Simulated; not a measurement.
## BaSrO2 (ordering on rocksalt) under strain

An ordered 4-atom cell of BaSrO2 on the rocksalt lattice (R-3m), relaxed with r2SCAN. Space group R-3m (No. 166), trigonal; a = 3.776 Å, c = 18.620 Å in the conventional setting, 19.16 Å³ an atom. Sr has 6 O at 2.62 Å; Ba has 6 O at 2.73 Å; O has 3 Sr at 2.62 Å and 3 Ba at 2.73 Å.

The axes x, y and z are those of this cell:
```
CELL_PARAMETERS angstrom
1.88792 1.08999 6.20667
-1.88792 1.08999 6.20667
0.00000 -2.17998 6.20667
ATOMIC_POSITIONS crystal
Sr 0.00000 0.00000 0.00000
Ba 0.50000 0.50000 0.50000
O 0.25518 0.25518 0.25518
O 0.74482 0.74482 0.74482
```

Unstrained: PBE gives a direct gap of 2.646 eV at F. With r2SCAN the gap is 3.031 eV and direct, at F. The HSE06 gap is direct at F: 4.000 eV. Meshes: PBE 8×8×8, r2SCAN 8×8×8, HSE06 6×6×6. Strains are changes of length per length. After each strain the atoms were relaxed again with r2SCAN in this cell and within any symmetry left, so distortions that break it or need a larger cell weren't tested; points keep the names that they have in the unstrained zone. Values at 0 K without nuclear motion; spin polarisation is off, and the phase may be a hypothetical one.

Changes of the least gap in eV (an overlap counts as a negative gap):
```csv
strain,volume change (%),space group,PBE,r2SCAN,HSE06,"energy rise, r2SCAN (meV/atom)"
"biaxial -5.35 % in x and y, z held",-10.4,R-3m,-0.332,-0.338,-0.334,74.0
uniaxial +4.37 % along z,+4.4,R-3m,+0.023,+0.023,–,16.3
```

Biaxial -5.35 % in x and y, z held. HSE06: the gap goes from 4.000 to 3.666 eV (-0.334 eV). Stress change with r2SCAN, compression positive: xx +12.91, yy +12.91, zz +8.28 GPa.

Uniaxial +4.37 % along z, other directions held. r2SCAN: the gap goes from 3.031 to 3.054 eV (+0.023 eV). Stress change with r2SCAN, compression positive: xx -1.94, yy -1.94, zz -6.25 GPa.

Spin-orbit coupling is left out.

Wall time of the runs with 4 atoms in the input: PBE single point (2 runs), 3.9 to 4.1 s each on 4 threads; PBE band structure, 6 s on 2 threads; r2SCAN single point (3 runs), 8.4 to 11 s each on 2 to 4 threads; PBE relaxation, 30 s on 2 threads; r2SCAN relaxation, 38 s on 2 threads; HSE06 single point (2 runs), 3.6 to 4.6 min each on 2 to 4 threads. They ran on Arm Neoverse N1 or Arm Neoverse V1. This isn't a like-for-like benchmark. The hosts were shared, and the program was a development build.
